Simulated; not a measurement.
Level of theory: DFT PBE+D3(BJ), scalar-relativistic, plane waves, PAW. Settings: cutoff 420 eV, Γ-centred meshes spaced at most about 0.3 Å⁻¹, and about 0.25 Å⁻¹ or finer for metals (2π included), Gaussian smearing. No spin polarisation.

Each guess is relaxed in cell and atoms at zero pressure, on a coarse mesh first where it starts far from rest and then on a converged one. The steps can't lower the symmetry of the start, but it can rise. Energies are static (0 K, no zero-point motion).

Two unrelaxed guesses for P₂C₂O:

Guess 1.

```yaml
crystal:
  lattice:
    - [3.61417, 0.00000, 0.00000]
    - [-1.80709, 3.12996, 0.00000]
    - [0.00000, 0.00000, 5.98356]
  atoms:
    - { symbol: P, position: [0.33333, 0.66667, 0.37649] }
    - { symbol: P, position: [0.66667, 0.33333, 0.62351] }
    - { symbol: C, position: [0.33333, 0.66667, 0.74630] }
    - { symbol: C, position: [0.66667, 0.33333, 0.25370] }
    - { symbol: O, position: [0.00000, 0.00000, 0.00000] }
```

Guess 2.

```yaml
crystal:
  lattice:
    - [3.50268, 0.00000, 0.00000]
    - [-1.75134, 3.03341, 0.00000]
    - [0.00000, 0.00000, 8.11055]
  atoms:
    - { symbol: P, position: [0.00000, 0.00000, 0.70250] }
    - { symbol: P, position: [0.00000, 0.00000, 0.29750] }
    - { symbol: C, position: [0.00000, 0.00000, 0.13420] }
    - { symbol: C, position: [0.00000, 0.00000, 0.86580] }
    - { symbol: O, position: [0.00000, 0.00000, 0.50000] }
```

Question: Which guess leads to the lower structure, and by how much?

Answer: Guess 1 ends lower, by 0.31 eV/atom. Guess 1: P-3m1 at 13.5 Å³/atom → P-3m1 at 10.3 Å³/atom; Guess 2: P6/mmm at 17.2 Å³/atom → P6/mmm at 11.1 Å³/atom. Counting C or P atoms around O (for each partner element, those within 1.25 times its shortest distance or 1.15 times the sum of covalent radii, where it is the nearest in units of that sum or under 1.3; the shortest distance is added where it is long for a bond), the end of guess 1 has O 6 from 2.3 Å and the end of guess 2 has O 2. The end of guess 2 holds C–C pairs (shortest 1.24 Å); in the end of guess 1 the shortest C–C distance is 2.87 Å. End of guess 1. Conventional cell: a = 2.871 Å, c = 7.241 Å. Around P lie 3 C at 1.75 Å and 3 O at 2.28 Å; C has 3 P at 1.75 Å; O has 6 P at 2.28 Å. End of guess 2. Conventional cell: a = 2.804 Å, c = 8.131 Å. P has 1 O at 1.72 Å and 1 C at 1.73 Å; around C lie 1 C at 1.24 Å and 1 P at 1.73 Å; O has 2 P at 1.72 Å.

Cells without such a test can be saddle points. Shaken at random and relaxed again, the end of guess 1 falls into a cell with space group P1 (No. 1), 0.53 eV/atom lower and the lowest form computed, so it is a saddle point or a shallow minimum. Even the lowest of the cells shown lies +0.39 eV/atom against the elements. Some candidate types were left out of the draw beforehand, so a known form may be missing.
